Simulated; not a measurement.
## Sn3GeO8 (P2) at 2 levels of theory

One geometry, relaxed with PBE; plane waves with PAW potentials, scalar-relativistic. No spin polarisation. Gaps are the least over mesh and band path; pressure is positive in compression.

```cif
data_structure
_symmetry_space_group_name_H-M 'P2'
_symmetry_Int_Tables_number 3
_cell_length_a 4.6934
_cell_length_b 5.7200
_cell_length_c 5.1898
_cell_angle_alpha 90.000
_cell_angle_beta 91.277
_cell_angle_gamma 90.000
_cell_volume 139.29
loop_
_atom_site_label
_atom_site_type_symbol
_atom_site_symmetry_multiplicity
_atom_site_Wyckoff_symbol
_atom_site_fract_x
_atom_site_fract_y
_atom_site_fract_z
_atom_site_occupancy
Sn1 Sn 1 b 0.00000 0.17487 0.50000 1
Sn2 Sn 1 d 0.50000 0.65802 0.50000 1
Sn3 Sn 1 a 0.00000 0.83456 0.00000 1
Ge1 Ge 1 c 0.50000 0.33968 0.00000 1
O1 O 2 e 0.72275 0.38852 0.69339 1
O2 O 2 e 0.24851 0.11933 0.83843 1
O3 O 2 e 0.72634 0.59582 0.16701 1
O4 O 2 e 0.22397 0.89277 0.33522 1
```

```tsv
level	cutoff (eV)	k mesh	gap (eV)	pressure (GPa)
PBE	420	6×6×6	0.99	0.0
```

**Question.** What comes out on the same cell with r2SCAN?

**Answer.**
| level | cutoff (eV) | k mesh | gap (eV) | pressure (GPa) |
| --- | --- | --- | --- | --- |
| r2SCAN | 500 | 6×6×6 | 1.62 | -8.4 |

The structure comes from a generated guess; another structure or a mixture of phases may lie lower.

Wall time of the runs with 12 atoms in the input, where recorded: PBE cell relaxation, 58 s; PBE single point, 1.9 min; r2SCAN single point, 3.2 min. They ran on 4 threads of Arm Neoverse V2. Launch command: `dft run input.yaml --threads 4 --pin off --max-ram 8192MiB --backend cpu --events-out ev --progress --plain --runs-dir out`. Each time covers all that its run computed. The hosts were shared, and the program was a development build.
